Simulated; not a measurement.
## The perfect armchair MoS2 nanoribbon (N = 8, bare edges)

What gap, if any, does the armchair MoS2 nanoribbon (N = 8, bare edges) have, and how does it change with the functional and under strain?

Method: DFT PBE, plane waves, PAW; relaxation of a wire's period, in the first sound run; inputs show where later runs differ.

## 1. The starting structure

The cell holds 24 atoms: 8 Mo and 16 S. Cell: a = 18.130 Å, b = 10.120 Å, c = 5.508 Å, α = 90.0°, β = 90.0°, γ = 90.0°. Vacuum lies along a and b. The structure's axis is c.

## 2. Relaxation of atoms and period

Band widths follow the bond lengths, so the wire is relaxed first. The atoms and the third cell vector are free; the box across stays fixed as vacuum. Moments are seeded so that a magnetic state can form if it lies lower. A Fermi-Dirac smearing is set since the result may be a metal. The pressure printed is a third of the stress's trace over the whole box, vacuum included; only the stress along the axis is relaxed.

input.yaml

```yaml
crystal:
  lattice:
    - [18.13, 0.0, 0.0]
    - [0.0, 10.12, 0.0]
    - [0.0, 0.0, 5.5079215681]
  atoms:
    - { symbol: Mo, position: [0.193050193, 0.5, 0.0], spin: 0.3 }
    - { symbol: Mo, position: [0.368450083, 0.5, 0.0] }
    - { symbol: Mo, position: [0.543849972, 0.5, 0.0] }
    - { symbol: Mo, position: [0.719249862, 0.5, 0.0] }
    - { symbol: S, position: [0.193050193, 0.654150198, 0.333333333] }
    - { symbol: S, position: [0.193050193, 0.345849802, 0.333333333] }
    - { symbol: S, position: [0.368450083, 0.654150198, 0.333333333] }
    - { symbol: S, position: [0.368450083, 0.345849802, 0.333333333] }
    - { symbol: S, position: [0.543849972, 0.654150198, 0.333333333] }
    - { symbol: S, position: [0.543849972, 0.345849802, 0.333333333] }
    - { symbol: S, position: [0.719249862, 0.654150198, 0.333333333] }
    - { symbol: S, position: [0.719249862, 0.345849802, 0.333333333] }
    - { symbol: Mo, position: [0.280750138, 0.5, 0.5] }
    - { symbol: Mo, position: [0.456150028, 0.5, 0.5] }
    - { symbol: Mo, position: [0.631549917, 0.5, 0.5] }
    - { symbol: Mo, position: [0.806949807, 0.5, 0.5], spin: 0.3 }
    - { symbol: S, position: [0.280750138, 0.654150198, 0.833333333] }
    - { symbol: S, position: [0.280750138, 0.345849802, 0.833333333] }
    - { symbol: S, position: [0.456150028, 0.654150198, 0.833333333] }
    - { symbol: S, position: [0.456150028, 0.345849802, 0.833333333] }
    - { symbol: S, position: [0.631549917, 0.654150198, 0.833333333] }
    - { symbol: S, position: [0.631549917, 0.345849802, 0.833333333] }
    - { symbol: S, position: [0.806949807, 0.654150198, 0.833333333] }
    - { symbol: S, position: [0.806949807, 0.345849802, 0.833333333] }
magnetization:
  spin_polarized: true
kpoints:
  mp_grid: { grid: [1, 1, 15] }
scf:
  occupations: { method: fermi_dirac, width: 0.05 }
hamiltonian:
  xc: pbe
relax:
  cell: { fix: [a, b, alpha, beta, gamma] }
  max_steps: 60
```

Started as:

```console
> dft run input.yaml --threads 4 --pin off --max-ram 16384MiB --backend cpu --events-out ev --progress --plain --runs-dir out
```

Numbers of over 12 decimals in the logs are rounded to 6 here.

Output:

```text
Engine: dft, x86_64-unknown-linux-gnu
Pseudopotentials: kind: paw
Pseudopotential: Mo, paw, valence charge 14, recommended cutoff 420 eV (normal), Mo.paw
Pseudopotential: S, paw, valence charge 6, recommended cutoff 420 eV (normal), S.paw
Functional definition: PBE
  parameter kappa = 0.804
  parameter beta = 0.066725
  exchange = pbe_x(kappa = kappa, mu = beta*pi^2/3)
  correlation = pbe_c(beta = beta)
Crystal: 24 atoms, lattice volume = 1010.569 Å³
Basis set: ecut = 420 eV, 19767 PW (Γ), exchange–correlation on 250×144×80 points (8 copies of the dense FFT grid, shifted against one another)
Bands: 129, of which v1, the nominal top of the filled ones, is band 104 counted from 1 (103 counted from 0)
Symmetry: 4 space group operations
Space group: Pmc21 (ITA 26), of the structure as read, at distance tolerance 1.0e-4 Å
Magnetic group: BNS 26.66 (UNI 164), of the structure as read, at distance tolerance 1.0e-4 Å
k-points: 8 of 15 (time reversal used)
Non-local potential: Mo, projectors of the file, l = 0: 3, l = 1: 2, l = 2: 2, l = 3: 1
Non-local potential: S, projectors of the file, l = 0: 2, l = 1: 2, l = 2: 2
PAW form: soft (Blöchl's): semilocal exchange-correlation on the pseudo side does not see the compensation charge
PAW one-centre angular grid: Mo, 590 points (default); XC on 64 Gauss nodes
PAW one-centre angular grid: S, 110 points (default); XC on 64 Gauss nodes
Initial density: superposition of atomic densities (neutral atoms: chi_scale 0, normalization atom)
Starting moments: Σ|m| = 0.6 μB on 2 of 24 sites
Initial wavefunctions: pseudopotential atomic-orbital guess
Functional: x = pbe(κ = 0.804, μ = 0.219515), c = pbe(β = 0.066725)
SCF iter   1: F=—  HF=-54106.563440 eV  |F-HF|=—  |Δ(HF+E_count)|=         —  Δρ=3.01e-2 (↑3.01e-2 ↓2.95e-2)  dr2=6.15e1  dr2_m=8.51e-3  M=0.150 μB ∫|m|=0.546 μB  β_m=0.30  ethr=3.10e-3  ⟨swp⟩=8.2  Hψ=9524  notcnv=0
Mixer restart at iter 1: flushing history
preconditioner: auto → LDOS  [metal: Δε(μ)=0.041 eV  Ē_g=8.053 eV  σ=0.050 eV  W_gap=0.20  n_scr=148 (ndim 8)  ℏωp=14.0 eV  f_vac=0.485  D(μ)=2.74/eV (n_scr^D=6)]
spin=Collinear: LDOS preconditioning applied to the charge; magnetization (m = ρ↑ − ρ↓) channel mixes plain (no charge-response kernel on spin).
SCF iter   2: F=—  HF=-54095.850709 eV  |F-HF|=—  |Δ(HF+E_count)|=    1.07e1  Δρ=1.20e-2 (↑1.20e-2 ↓1.16e-2)  dr2=1.23e1  dr2_m=5.87e-3  M=0.028 μB ∫|m|=0.565 μB  β_m=0.30  ethr=3.10e-3  ⟨swp⟩=3.1  Hψ=4642  notcnv=0  defer=184
preconditioner: auto → Resta (q_TF=auto, 2.096 Å⁻¹)  ε∞=4.8  [insulator: Δε(μ)=0.280 eV  Ē_g=7.211 eV  σ=0.050 eV  W_gap=0.88  n_scr=148 (ndim 8)  ℏωp=14.0 eV  f_vac=0.492  D(μ)=0.66/eV (n_scr^D=0)  ε∞_Penn≈4.8  vacuum switching on, ρ_ref=3.8e-3 e/Å³]
spin=Collinear: Resta preconditioning applied to the charge; magnetization (m = ρ↑ − ρ↓) channel mixes plain (no charge-response kernel on spin).
SCF iter   3: F=—  HF=-54094.586934 eV  |F-HF|=—  |Δ(HF+E_count)|=    1.26e0  Δρ=7.90e-3 (↑7.90e-3 ↓7.84e-3)  dr2=2.90e0  dr2_m=2.93e-3  M=0.052 μB ∫|m|=0.535 μB  β_m=0.41  ethr=3.10e-3  ⟨swp⟩=3.6  Hψ=3437  notcnv=0  defer=132
SCF iter   4: F=—  HF=-54094.128210 eV  |F-HF|=—  |Δ(HF+E_count)|=   4.59e-1  Δρ=4.66e-3 (↑4.66e-3 ↓4.55e-3)  dr2=1.54e0  dr2_m=1.36e-3  M=0.050 μB ∫|m|=0.476 μB  β_m=0.44  ethr=1.39e-3  ⟨swp⟩=3.5  Hψ=3006  notcnv=0  defer=132
SCF iter   5: F=—  HF=-54093.956975 eV  |F-HF|=—  |Δ(HF+E_count)|=   1.71e-1  Δρ=2.19e-3 (↑2.19e-3 ↓2.13e-3)  dr2=3.55e-1  dr2_m=6.93e-4  M=0.032 μB ∫|m|=0.425 μB  β_m=0.42  ethr=7.38e-4  ⟨swp⟩=3.4  Hψ=3564  notcnv=0  defer=156
SCF iter   6: F=—  HF=-54093.928267 eV  |F-HF|=—  |Δ(HF+E_count)|=   2.87e-2  Δρ=8.21e-4 (↑7.69e-4 ↓8.21e-4)  dr2=3.40e-2  dr2_m=4.18e-4  M=0.035 μB ∫|m|=0.377 μB  β_m=0.49  ethr=1.70e-4  ⟨swp⟩=2.1  Hψ=2819  notcnv=0  defer=156
SCF iter   7: F=—  HF=-54093.932701 eV  |F-HF|=—  |Δ(HF+E_count)|=         —  Δρ=6.17e-4 (↑6.17e-4 ↓5.08e-4)  dr2=1.21e-2  dr2_m=1.63e-3  M=0.015 μB ∫|m|=0.234 μB  β_m=0.49  ethr=1.64e-5  ⟨swp⟩=2.0  Hψ=2813  notcnv=0  defer=156
SCF iter   8: F=—  HF=-54093.933476 eV  |F-HF|=—  |Δ(HF+E_count)|=   7.76e-4  Δρ=3.83e-4 (↑3.83e-4 ↓3.10e-4)  dr2=3.39e-3  dr2_m=7.80e-4  M=0.011 μB ∫|m|=0.184 μB  β_m=0.75  ethr=5.82e-6  ⟨swp⟩=1.8  Hψ=2738  notcnv=0  defer=156
SCF iter   9: F=—  HF=-54093.934546 eV  |F-HF|=—  |Δ(HF+E_count)|=   1.07e-3  Δρ=2.48e-4 (↑2.48e-4 ↓2.33e-4)  dr2=4.64e-3  dr2_m=1.44e-4  M=0.006 μB ∫|m|=0.093 μB  β_m=0.60  ethr=1.63e-6  ⟨swp⟩=2.0  Hψ=3353  notcnv=0  defer=156
SCF iter  10: F=—  HF=-54093.934181 eV  |F-HF|=—  |Δ(HF+E_count)|=   3.65e-4  Δρ=1.30e-4 (↑1.17e-4 ↓1.30e-4)  dr2=6.10e-4  dr2_m=7.67e-5  M=0.004 μB ∫|m|=0.074 μB  β_m=0.60  ethr=1.63e-6  ⟨swp⟩=2.0  Hψ=2802  notcnv=0  defer=156
SCF iter  11: F=—  HF=-54093.934196 eV  |F-HF|=—  |Δ(HF+E_count)|=   1.54e-5  Δρ=5.87e-5 (↑5.87e-5 ↓5.71e-5)  dr2=2.11e-5  dr2_m=2.82e-5  M=0.003 μB ∫|m|=0.045 μB  β_m=0.80  ethr=2.93e-7  ⟨swp⟩=2.0  Hψ=2607  notcnv=0  defer=156
SCF iter  12: F=—  HF=-54093.934254 eV  |F-HF|=—  |Δ(HF+E_count)|=   5.83e-5  Δρ=4.06e-5 (↑3.29e-5 ↓4.06e-5)  dr2=4.13e-5  dr2_m=8.61e-6  M=0.001 μB ∫|m|=0.025 μB  β_m=0.83  ethr=1.01e-8  ⟨swp⟩=3.0  Hψ=4074  notcnv=0  defer=156
SCF iter  13: F=—  HF=-54093.934270 eV  |F-HF|=—  |Δ(HF+E_count)|=   1.54e-5  Δρ=2.72e-5 (↑2.42e-5 ↓2.72e-5)  dr2=6.95e-5  dr2_m=1.74e-6  M=0.001 μB ∫|m|=0.011 μB  β_m=0.68  ethr=1.01e-8  ⟨swp⟩=2.0  Hψ=3708  notcnv=0  defer=156
SCF iter  14: F=—  HF=-54093.934266 eV  |F-HF|=—  |Δ(HF+E_count)|=   4.22e-6  Δρ=1.01e-5 (↑9.74e-6 ↓1.01e-5)  dr2=7.62e-6  dr2_m=4.36e-7  M=0.000 μB ∫|m|=0.005 μB  β_m=0.68  ethr=1.01e-8  ⟨swp⟩=2.0  Hψ=2951  notcnv=0  defer=156
SCF iter  15: F=—  HF=-54093.934266 eV  |F-HF|=—  |Δ(HF+E_count)|=   4.99e-7  Δρ=7.13e-6 (↑7.13e-6 ↓6.84e-6)  dr2=3.09e-6  dr2_m=1.79e-7  M=0.000 μB ∫|m|=0.003 μB  β_m=0.68  ethr=3.66e-9  ⟨swp⟩=2.0  Hψ=2784  notcnv=0  defer=156
SCF iter  16: F=—  HF=-54093.934266 eV  |F-HF|=—  |Δ(HF+E_count)|=   4.92e-8  Δρ=3.49e-6 (↑2.60e-6 ↓3.49e-6)  dr2=1.73e-7  dr2_m=6.85e-8  M=0.000 μB ∫|m|=0.002 μB  β_m=0.78  ethr=1.49e-9  ⟨swp⟩=2.0  Hψ=2830  notcnv=0  defer=156
SCF iter  17: F=—  HF=-54093.934266 eV  |F-HF|=—  |Δ(HF+E_count)|=   1.04e-7  Δρ=1.94e-6 (↑1.94e-6 ↓1.62e-6)  dr2=9.86e-8  dr2_m=1.90e-8  M=0.000 μB ∫|m|=0.001 μB  β_m=0.74  ethr=8.33e-11  ⟨swp⟩=2.6  Hψ=3906  notcnv=0  defer=156
SCF iter  18: F=—  HF=-54093.934266 eV  |F-HF|=—  |Δ(HF+E_count)|=   3.38e-8  Δρ=8.30e-7 (↑8.30e-7 ↓7.37e-7)  dr2=5.80e-9  dr2_m=5.01e-9  M=0.000 μB ∫|m|=0.001 μB  β_m=0.84  ethr=4.74e-11  ⟨swp⟩=2.1  Hψ=3785  notcnv=0  defer=156
[...]
eigensolver tolerance schedule: the retry pair's looser diagonalisation over-reported the residual by 3198.28 of it (diagonalisation noise at 0.13 of the residual, at the tolerance the schedule requests for it); recorded, not acted on — ethr = c·dr2/N_el stays at c = 1.0e-1
spin=Collinear: Resta preconditioning applied to the charge; magnetization (m = ρ↑ − ρ↓) channel mixes plain (no charge-response kernel on spin).
SCF iter   2: F=—  HF=-54094.660483 eV  |F-HF|=—  |Δ(HF+E_count)|=   4.29e-4  Δρ=1.25e-6 (↑1.25e-6 ↓1.25e-6)  dr2=1.42e-8  dr2_m=6.69e-13  M=-0.000 μB ∫|m|=0.000 μB  β_m=0.60  ethr=3.37e-11  ⟨swp⟩=3.0  Hψ=5226  notcnv=0
SCF iter   3: F=—  HF=-54094.660483 eV  |F-HF|=—  |Δ(HF+E_count)|=   7.61e-9  Δρ=5.46e-7 (↑5.46e-7 ↓5.45e-7)  dr2=1.03e-8  dr2_m=3.26e-13  M=-0.000 μB ∫|m|=0.000 μB  β_m=0.59  ethr=6.82e-12  ⟨swp⟩=2.0  Hψ=2844  notcnv=0
SCF iter   4: F=—  HF=-54094.660483 eV  |F-HF|=—  |Δ(HF+E_count)|=  7.28e-10  Δρ=1.51e-7 (↑1.48e-7 ↓1.51e-7)  dr2=1.48e-9  dr2_m=1.56e-13  M=-0.000 μB ∫|m|=0.000 μB  β_m=0.58  ethr=4.94e-12  ⟨swp⟩=2.0  Hψ=2706  notcnv=0
SCF iter   5: F=—  HF=-54094.660483 eV  |F-HF|=—  |Δ(HF+E_count)|=  2.91e-11  Δρ=6.36e-8 (↑6.25e-8 ↓6.36e-8)  dr2=2.95e-10  dr2_m=9.49e-14  M=-0.000 μB ∫|m|=0.000 μB  β_m=0.55  ethr=1.00e-12  ⟨swp⟩=2.1  Hψ=2402  notcnv=0
SCF iter   6: F=-54094.660483 eV  HF=-54094.660483 eV  |F-HF|=1.53e-10  |Δ(HF+E_count)|=  7.28e-12  Δρ=4.22e-8 (↑4.22e-8 ↓4.03e-8)  dr2=1.39e-10  dr2_m=3.53e-14  M=-0.000 μB ∫|m|=0.000 μB  ethr=1.00e-12  ⟨swp⟩=3.0  Hψ=6723  notcnv=0
the starting moments were not kept: the SCF closed with an absolute magnetisation of 1.5e-6 μB, where they sum to 0.6 μB in size (2 sites). That is at most 0.1 of that sum. Measured as dr2_m measures the in/out step, that magnetisation stands 8.7e-14 eV from none, at or under the dr2_threshold of 2.4e-10 eV: it is no larger than a step whose dr2_m would equal this threshold.
SCF 8 converged in 6 iterations: F = -54094.660483 eV  dr2 = 1.39e-10
relax step   8: F+E_penalty+E_count = -54094.66048259 eV  Δ(F+E_penalty+E_count) = +2.992e-4 eV  max|allowed force component| = 3.468e-3 eV/Å  Δτ_max = 0.0000 Å  P = +0.015 GPa  Ω = 1003.881 Å³  fix = [a, b, alpha, beta, gamma]  reactions: a -0.006, b +0.048 GPa  stress off target by 2.28e-3 GPa on what of the cell is left free  SCF on the basis re-selected at this cell (its energy is not comparable with the rows above)  (6 SCF iters)
basis re-selected at this cell: Δ(F+E_penalty+E_count) = +2.992e-4 eV, ΔP = +0.000 GPa vs the last step (what re-selecting the basis moved, of the pressure what is left beyond the Pulay correction that the steps carried, after the strain that the cell walked since its last selection, with what the two solves' SCF thresholds leave and, on support functions, any second-order correction that the steps lacked; it is no m [...]
SCF converged after 6 iterations
Magnetization: -0.0000 μB (104.0000 up, 104.0000 down)
Absolute magnetization: 0.0000 μB (∫|ρ↑−ρ↓|, with the PAW one-centre terms)
Spin contamination: 0.0000 ħ² per cell (⟨S²⟩ above its minimum at these occupations)
Per-site moments (μB) at R_I (Å): [(-2.005130544605501e-7, 0.943786), (6.025975211951678e-8, 0.993798), (-1.651926210692494e-8, 0.992066), (1.0842755464316708e-7, 0.979231), (3.685937068482913e-8, 0.943786), (3.68593706818563e-8, 0.943786), (-7.705816053266501e-9, 0.995433), (-7.705815957679624e-9, 0.995433), (1.2399034581989936e-9, 0.992066), (1.2399035493162638e-9, 0.992066), (-4.867150815055865e-10, 0.979231), (-4 [...]
Free energy (F): -54094.660483 eV
Harris-Foulkes:  -54094.660483 eV  (|F-HF|=1.53e-10)
Internal energy: -54094.656292 eV  (E = F + TS)
E sigma→0 (E₀):  -54094.658387 eV
Entropy (-TS):   -0.004190 eV (-0.175 meV/atom)
Fermi energy:    1.599482 eV
--- Per-component energies (eV) ---
  E_band       = -3118.164598
  E_kinetic    = 5233.322687
  E_local      = -58975.798438  (includes V_loc(G=0)·N_el)
  E_nonlocal   = 1596.607859
  E_hartree    = 26739.925113
  E_xc         = -3017.077171
  E_vxc        = -3224.520997  (∫ρ·V_xc dr)
  E_paw        = -35212.890123  (= ΣΔE_a)
  E_vpaw       = -1227.627069  (= ΣTr[D̂ρ^β])
  E_aug_tail   = 0.000341  (compensation charges beyond the density's cutoff)
  E_ewald      = 9541.253439
  E_smearing   = -0.004190  (= −TS)
  E_closure    = 0.000000  (closes the sum)
  Σ components = -54094.660483   (vs F -54094.660483, Δ=0.00e0)
--- Forces (eV/Å), atoms counted from 1 ---
  atom   1  Mo     0.00324953     0.00000000    -0.00037196
  atom   2  Mo    -0.00213424    -0.00000000     0.00130349
  atom   3  Mo    -0.00237125    -0.00000000     0.00015574
  atom   4  Mo     0.00346802     0.00000000    -0.00222506
  atom   5  S     -0.00046621     0.00014419     0.00081175
  atom   6  S     -0.00046621    -0.00014419     0.00081175
  atom   7  S      0.00055732     0.00023908    -0.00008518
  atom   8  S      0.00055732    -0.00023908    -0.00008518
  atom   9  S     -0.00127318     0.00072421    -0.00027687
  atom  10  S     -0.00127318    -0.00072421    -0.00027687
  atom  11  S      0.00065548     0.00224760     0.00011812
  atom  12  S      0.00065548    -0.00224760     0.00011812
  atom  13  Mo    -0.00346802     0.00000000    -0.00222506
  atom  14  Mo     0.00237125    -0.00000000     0.00015574
  atom  15  Mo     0.00213424    -0.00000000     0.00130349
  atom  16  Mo    -0.00324953     0.00000000    -0.00037196
  atom  17  S     -0.00065548     0.00224760     0.00011812
  atom  18  S     -0.00065548    -0.00224760     0.00011812
  atom  19  S      0.00127318     0.00072421    -0.00027687
  atom  20  S      0.00127318    -0.00072421    -0.00027687
  atom  21  S     -0.00055732     0.00023908    -0.00008518
  atom  22  S     -0.00055732    -0.00023908    -0.00008518
  atom  23  S      0.00046621     0.00014419     0.00081175
  atom  24  S      0.00046621    -0.00014419     0.00081175
  max |Σ_I F_I| component: 4.28e-6 eV/Å
--- Stress (GPa, compression-positive) ---
       -0.006434       0.000000       0.000000
        0.000000       0.047706      -0.000000
        0.000000      -0.000000       0.002278
  P = ⅓ Tr σ = 0.0145 GPa (0.145 kbar)
--- Relaxed structure (7 steps of the walk, 7 accepted, 1 SCFs on fresh bases) ---
  F+E_penalty+E_count = -54094.66048259 eV   max|allowed force component| = 3.468e-3 eV/Å   (the final SCF, on the basis selected at the relaxed cell)
  cell:  # Å, volume = 1003.8811 Å³
    - [18.13, 0, 0]
    - [0, 10.12, 0]
    - [0, 0, 5.471469]
  atoms:
    - { symbol: Mo, position: [0.202443, 0.5, 0.021644] }
    - { symbol: Mo, position: [0.368138, 0.5, -0.00624456] }
    - { symbol: Mo, position: [0.543883, 0.5, 0.000482437] }
    - { symbol: Mo, position: [0.724427, 0.5, 0.00849552] }
    - { symbol: S, position: [0.187902, 0.653704, 0.324494] }
    - { symbol: S, position: [0.187902, 0.346296, 0.324494] }
    - { symbol: S, position: [0.366074, 0.651404, 0.334424] }
    - { symbol: S, position: [0.366074, 0.348596, 0.334424] }
    - { symbol: S, position: [0.543392, 0.655083, 0.333541] }
    - { symbol: S, position: [0.543392, 0.344917, 0.333541] }
    - { symbol: S, position: [0.718844, 0.657978, 0.328685] }
    - { symbol: S, position: [0.718844, 0.342022, 0.328685] }
    - { symbol: Mo, position: [0.275573, 0.5, 0.508496] }
    - { symbol: Mo, position: [0.456117, 0.5, 0.500482] }
    - { symbol: Mo, position: [0.631862, 0.5, 0.493755] }
    - { symbol: Mo, position: [0.797557, 0.5, 0.521644] }
    - { symbol: S, position: [0.281156, 0.657978, 0.828685] }
    - { symbol: S, position: [0.281156, 0.342022, 0.828685] }
    - { symbol: S, position: [0.456608, 0.655083, 0.833541] }
    - { symbol: S, position: [0.456608, 0.344917, 0.833541] }
    - { symbol: S, position: [0.633926, 0.651404, 0.834424] }
    - { symbol: S, position: [0.633926, 0.348596, 0.834424] }
    - { symbol: S, position: [0.812098, 0.653704, 0.824494] }
    - { symbol: S, position: [0.812098, 0.346296, 0.824494] }
```

Elapsed: 5.8 min, on 4 threads of Intel Xeon Platinum 8559C (Emerald Rapids), shared host; peak memory 3.4 GiB.

Relaxation path:

| step | energy less that of the first step (eV) | largest force component (eV/Å) | pressure (GPa) | volume (Å³) |
| --- | --- | --- | --- | --- |
| 1 | 0.0000 | 1.8878 | -0.93 | 1010.57 |
| 2 | -0.6399 | 0.7500 | 0.29 | 1000.25 |
| 3 | -0.7041 | 0.2780 | 0.02 | 1003.28 |
| 4 | -0.7223 | 0.1609 | 0.03 | 1002.74 |
| 5 | -0.7257 | 0.0378 | -0.01 | 1003.78 |
| 6 | -0.7264 | 0.0207 | 0.02 | 1003.81 |
| 7 | -0.7265 | 0.0035 | 0.01 | 1003.88 |
| 8* | -0.7262 | 0.0035 | 0.01 | 1003.88 |

Relaxation steps marked * repeat the geometry before them on a plane-wave basis chosen anew for their cell, so energy and pressure can jump there.

Forces are held to the 4 operations that the run works with; a distortion that breaks them can't arise in this run.

| cell as run | before | after | change |
| --- | --- | --- | --- |
| c (Å) | 5.508 | 5.471 | -0.7 % |

The atoms that moved most (Å, along periodic axes as changes of fractional coordinates times the final cell, across vacuum about the mean position):

| atom | dx | dy | dz | length |
| --- | --- | --- | --- | --- |
| Mo16 | -0.170 | 0.000 | 0.118 | 0.207 |
| Mo1 | 0.170 | 0.000 | 0.118 | 0.207 |
| S24 | 0.093 | 0.005 | -0.048 | 0.105 |
| S23 | 0.093 | -0.005 | -0.048 | 0.105 |
| S6 | -0.093 | 0.005 | -0.048 | 0.105 |
| S5 | -0.093 | -0.005 | -0.048 | 0.105 |
| Mo4 | 0.094 | 0.000 | 0.046 | 0.105 |
| Mo13 | -0.094 | 0.000 | 0.046 | 0.105 |

Final coordinates:

```cif
data_structure
_symmetry_space_group_name_H-M 'P 1'
_symmetry_Int_Tables_number 1
_cell_length_a 18.1300
_cell_length_b 10.1200
_cell_length_c 5.4715
_cell_angle_alpha 90.000
_cell_angle_beta 90.000
_cell_angle_gamma 90.000
_cell_volume 1003.88
loop_
_atom_site_label
_atom_site_type_symbol
_atom_site_fract_x
_atom_site_fract_y
_atom_site_fract_z
_atom_site_occupancy
Mo1 Mo 0.20244 0.50000 0.02164 1
Mo2 Mo 0.36814 0.50000 0.99376 1
Mo3 Mo 0.54388 0.50000 0.00048 1
Mo4 Mo 0.72443 0.50000 0.00850 1
S5 S 0.18790 0.65370 0.32449 1
S6 S 0.18790 0.34630 0.32449 1
S7 S 0.36607 0.65140 0.33442 1
S8 S 0.36607 0.34860 0.33442 1
S9 S 0.54339 0.65508 0.33354 1
S10 S 0.54339 0.34492 0.33354 1
S11 S 0.71884 0.65798 0.32869 1
S12 S 0.71884 0.34202 0.32869 1
Mo13 Mo 0.27557 0.50000 0.50850 1
Mo14 Mo 0.45612 0.50000 0.50048 1
Mo15 Mo 0.63186 0.50000 0.49376 1
Mo16 Mo 0.79756 0.50000 0.52164 1
S17 S 0.28116 0.65798 0.82869 1
S18 S 0.28116 0.34202 0.82869 1
S19 S 0.45661 0.65508 0.83354 1
S20 S 0.45661 0.34492 0.83354 1
S21 S 0.63393 0.65140 0.83442 1
S22 S 0.63393 0.34860 0.83442 1
S23 S 0.81210 0.65370 0.82449 1
S24 S 0.81210 0.34630 0.82449 1
```

Numbers from this step:

* energy at zero smearing: -54094.6584 eV
* cell length along the wire: 5.471 Å

The cell's length comes to 5.471 Å with no moment.

(Continued in part 2 of 4.)

[Logs are printed without paths, hosts, clocks, repeated set-up lines and the standing remarks that a program may print on its own settings, such as how far it seeks lower states.]

[Hosts, paths, dates, database ids (printed as entryN), source tags and the programs' standing remarks are cut or masked in the printed files.]
